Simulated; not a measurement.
Molecular dynamics on a 2×2×1 supercell (16 atoms) of B2SbAs (ordering on zincblende), relaxed with r2SCAN. Forces come from PBE: Langevin thermostat and barostat (NPT), 450 K, steps of 2 fs. Computed, non-magnetic; the trajectory is short and the cell small, so nothing here is a converged average. The structure comes from a prototype and may be hypothetical.

```yaml
crystal:
  lattice:
    - [7.0941179057, 0.0, 0.0]
    - [0.0, 7.0941179057, 0.0]
    - [0.0, 0.0, 5.0342303772]
  atoms:
    - { symbol: As, position: [0.0, 0.0, 0.0] }
    - { symbol: B, position: [0.0, 0.25, 0.7698922565] }
    - { symbol: Sb, position: [0.25, 0.25, 0.5] }
    - { symbol: B, position: [0.25, 0.0, 0.2301077435] }
    - { symbol: As, position: [0.0, 0.5, 0.0] }
    - { symbol: B, position: [0.0, 0.75, 0.7698922565] }
    - { symbol: Sb, position: [0.25, 0.75, 0.5] }
    - { symbol: B, position: [0.25, 0.5, 0.2301077435] }
    - { symbol: As, position: [0.5, 0.0, 0.0] }
    - { symbol: B, position: [0.5, 0.25, 0.7698922565] }
    - { symbol: Sb, position: [0.75, 0.25, 0.5] }
    - { symbol: B, position: [0.75, 0.0, 0.2301077435] }
    - { symbol: As, position: [0.5, 0.5, 0.0] }
    - { symbol: B, position: [0.5, 0.75, 0.7698922565] }
    - { symbol: Sb, position: [0.75, 0.75, 0.5] }
    - { symbol: B, position: [0.75, 0.5, 0.2301077435] }
kpoints:
  mp_grid: { grid: [2, 2, 4] }
hamiltonian:
  xc: pbe
scf:
  occupations: { method: fermi_dirac, width: 0.039 }
md:
  ensemble: npt_langevin
  temperature: 450
  timestep: 2.0
  n_steps: 40
  initial_velocities: maxwell_boltzmann
  seed: 2611
```

Command: `dft run input.yaml --threads 4 --pin off --max-ram 3686MiB --backend cpu --events-out ev --progress --plain --runs-dir out`. It took 5.3 min on 4 threads of Arm Neoverse N1, with other jobs on the host, load about 0.7 per core; peak host memory 1.1 GiB.

```
step  t (fs)  T (K)  free energy F from step 0 (meV/atom)  kinetic energy (meV/atom)  pressure (GPa)  volume (Å³/atom)  largest force (eV/Å)
   0       0    422                                   0.0                       54.5            2.13             15.83                  0.05
   1       2    446                                   1.7                       57.7            2.15             15.83                  0.44
   2       4    381                                   6.5                       49.2            2.18             15.83                  0.79
   3       6    326                                  13.0                       42.2            2.22             15.83                  1.08
   4       8    279                                  19.8                       36.1            2.24             15.83                  1.33
   5      10    261                                  25.4                       33.7            2.21             15.84                  1.49
   6      12    243                                  29.7                       31.4            2.10             15.86                  1.59
   7      14    209                                  31.8                       27.0            1.90             15.89                  1.64
   8      16    187                                  31.4                       24.2            1.63             15.92                  1.71
   9      18    198                                  29.3                       25.6            1.36             15.95                  1.75
  10      20    226                                  26.1                       29.2            1.11             15.98                  1.72
  11      22    247                                  22.9                       31.9            0.86             16.01                  1.66
  12      24    290                                  20.9                       37.5            0.66             16.05                  1.57
  13      26    268                                  20.5                       34.7            0.44             16.08                  1.64
  14      28    300                                  21.7                       38.8            0.29             16.11                  1.71
  15      30    278                                  24.3                       36.0            0.11             16.14                  1.76
  16      32    259                                  28.0                       33.4           -0.05             16.17                  1.78
  17      34    236                                  33.0                       30.5           -0.16             16.19                  1.77
  18      36    235                                  38.7                       30.4           -0.21             16.21                  1.74
  19      38    195                                  44.1                       25.2           -0.27             16.22                  1.80
  20      40    172                                  47.7                       22.2           -0.30             16.23                  1.96
  21      42    162                                  48.8                       21.0           -0.34             16.23                  2.03
  22      44    192                                  47.2                       24.8           -0.36             16.24                  1.99
  23      46    200                                  44.0                       25.9           -0.38             16.24                  1.88
  24      48    257                                  39.8                       33.2           -0.37             16.23                  1.67
  25      50    286                                  35.5                       36.9           -0.40             16.23                  1.43
  26      52    310                                  32.7                       40.1           -0.40             16.22                  1.28
  27      54    365                                  31.9                       47.2           -0.31             16.21                  1.39
  28      56    335                                  33.0                       43.3           -0.21             16.19                  1.68
  29      58    299                                  35.4                       38.7           -0.09             16.17                  1.95
  30      60    303                                  38.3                       39.1            0.07             16.15                  2.17
  31      62    278                                  41.6                       35.9            0.17             16.14                  2.32
  32      64    320                                  44.0                       41.4            0.29             16.13                  2.37
  33      66    319                                  45.6                       41.2            0.37             16.11                  2.34
  34      68    294                                  46.8                       38.0            0.44             16.10                  2.28
  35      70    274                                  46.9                       35.4            0.49             16.09                  2.17
  36      72    285                                  45.6                       36.9            0.57             16.08                  2.02
  37      74    321                                  43.4                       41.5            0.68             16.06                  1.89
  38      76    311                                  41.4                       40.2            0.76             16.04                  1.76
  39      78    324                                  39.6                       41.9            0.90             16.02                  1.78
  40      80    379                                  38.3                       49.0            1.06             16.00                  1.90
```

The temperature starts at 422 K, is lowest at step 21 (162 K, 42 fs) and ends at 379 K. The atoms start on their lattice sites with kinetic energy alone, so much of it first passes into potential energy.

Positions (Å) and forces (eV/Å) at step 40:
```
cell (Å): 7.118 0.000 0.000; 0.000 7.118 0.000; 0.000 0.000 5.051
As  -0.103   0.025   0.008     0.535   0.129   0.032
B    0.005   1.801   3.836    -0.526  -0.232   0.605
Sb   1.742   1.791   2.537     1.142  -0.153  -0.510
B    1.678   0.023   1.165     0.205  -0.367   0.229
As   0.189   3.534  -0.057    -1.693   0.671   0.538
B   -0.020   5.384   3.932     0.324  -0.474  -0.489
Sb   1.726   5.277   2.467     0.107   1.182   0.600
B    1.934   3.550   1.091    -0.675  -0.192   0.630
As   3.489   0.034   0.071    -0.555   0.123  -1.135
B    3.525   1.841   3.943     0.345   0.075  -0.103
Sb   5.320   1.783   2.537    -0.514   0.444  -0.219
B    5.199  -0.028   1.190     1.008   0.668  -0.004
As   3.667   3.708   0.007     0.100  -1.464  -0.301
B    3.514   5.385   3.862    -0.007   0.435   0.082
Sb   5.331   5.376   2.557     0.083  -0.605   0.060
B    5.456   3.602   1.166     0.120  -0.241  -0.016
```
